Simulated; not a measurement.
Computed with DFT PBE, scalar-relativistic, plane waves, PAW. All cells share a 420 eV cutoff and Γ-centred k meshes spaced at most about 0.3 Å⁻¹ (about 0.25 or finer for metals, 2π included). No spin polarisation in the final relaxations.

All energies are static (0 K, no zero-point motion).

Two forms of Hf2PbO3 were relaxed alike.

A.

```cif
data_structure
_symmetry_space_group_name_H-M 'P6/mmm'
_symmetry_Int_Tables_number 191
_cell_length_a 5.5846
_cell_length_b 5.5846
_cell_length_c 3.0814
_cell_angle_alpha 90.000
_cell_angle_beta 90.000
_cell_angle_gamma 120.000
_cell_volume 83.23
loop_
_atom_site_label
_atom_site_type_symbol
_atom_site_symmetry_multiplicity
_atom_site_Wyckoff_symbol
_atom_site_fract_x
_atom_site_fract_y
_atom_site_fract_z
_atom_site_occupancy
Hf1 Hf 2 c 0.33333 0.66667 0.00000 1
Pb1 Pb 1 a 0.00000 0.00000 0.00000 1
O1 O 3 g 0.50000 0.00000 0.50000 1
```

B.

```cif
data_structure
_symmetry_space_group_name_H-M 'P-3m1'
_symmetry_Int_Tables_number 164
_cell_length_a 3.5597
_cell_length_b 3.5597
_cell_length_c 8.2425
_cell_angle_alpha 90.000
_cell_angle_beta 90.000
_cell_angle_gamma 120.000
_cell_volume 90.45
loop_
_atom_site_label
_atom_site_type_symbol
_atom_site_symmetry_multiplicity
_atom_site_Wyckoff_symbol
_atom_site_fract_x
_atom_site_fract_y
_atom_site_fract_z
_atom_site_occupancy
Hf1 Hf 2 d 0.33333 0.66667 0.33389 1
Pb1 Pb 1 a 0.00000 0.00000 0.00000 1
O1 O 2 d 0.33333 0.66667 0.67653 1
O2 O 1 b 0.00000 0.00000 0.50000 1
```

Question: Which is lower in energy, and by how much?

Answer: B is lower, by 74 meV/atom. A has space group P6/mmm (No. 191), 13.9 Å³/atom and no gap on its mesh; B has space group P-3m1 (No. 164), 15.1 Å³/atom and no gap. Counting O atoms around Hf and Pb (those within 1.25 times the shortest such distance or 1.15 times the sum of covalent radii; a plus sign parts nearer from farther groups; the shortest distance is added where it is long for a bond), A has Hf 6, Pb 12 from 3.2 Å and B has Hf 3+3, Pb 6+2 from 3.4 Å. The lower one is the more open, so pressure narrows the difference. Both come from invented guesses.

These runs have no spin–orbit coupling, which can matter for Hf and Pb. Cells relaxed within their symmetry can be saddle points.

Of two of the runs behind this (PBE cell relaxation; inputs of 6 atoms), the shorter needed 2.6 min of wall time and the longer 6.3 min, on one thread of Arm Neoverse V2. Launch command: `dft run input.yaml --threads 1 --pin off --max-ram 2560MiB --backend cpu --events-out ev --progress --plain --runs-dir out`. The hosts were shared, and the program was a development build.
